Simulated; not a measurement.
All numbers below come from DFT PBE, scalar-relativistic, plane waves, PAW. Several structures of NaS3 were relaxed, and the powder pattern of one of them was computed from 10° to 70° in 2θ (λ = 1.5406 Å; lines under 1 % are left out).

Cu Kα1 powder pattern (kinematic, no thermal factors).
```tsv
2θ (°)	relative intensity
17.02	100
21.18	4
22.86	33
27.30	3
33.50	19
37.13	84
40.77	17
41.11	52
44.05	4
48.79	28
50.86	5
56.32	6
57.42	7
58.94	3
62.87	12
64.63	5
66.66	4
66.94	13
69.40	6
69.64	9
```

Task: Which structure gives it?
A. Space group P6_3/mmc (No. 194), hexagonal, a = 4.839 Å, c = 10.413 Å. Na is surrounded by 3 S at 2.79 Å and 6 S at 2.97 Å; S on a site of symmetry -6m2 is surrounded by 3 Na at 2.79 Å and 6 S at 2.97 Å; around S on a site of symmetry 3m lie 1 S at 2.02 Å, 3 S at 2.97 Å and 3 Na at 2.97 Å.
B. Space group P6/mmm (No. 191), hexagonal, a = 5.268 Å, c = 3.591 Å. Na is surrounded by 6 S at 2.63 Å; around S lie 2 Na at 2.63 Å and 4 S at 2.63 Å.
C. Space group Pm-3m (No. 221), cubic, a = 4.129 Å. Na has 12 S at 2.92 Å; S has 4 Na at 2.92 Å and 8 S at 2.92 Å.

Result: A. Its strongest line, at 2θ = 17.02°, has d = λ/(2 sin θ) = 5.207 Å and is the (0 0 2) reflection of the conventional P6_3/mmc cell with a = 4.839 Å, c = 10.413 Å. The others have their strongest lines at 24.8° (B); 37.7° (C).

The cells needn't be stable.
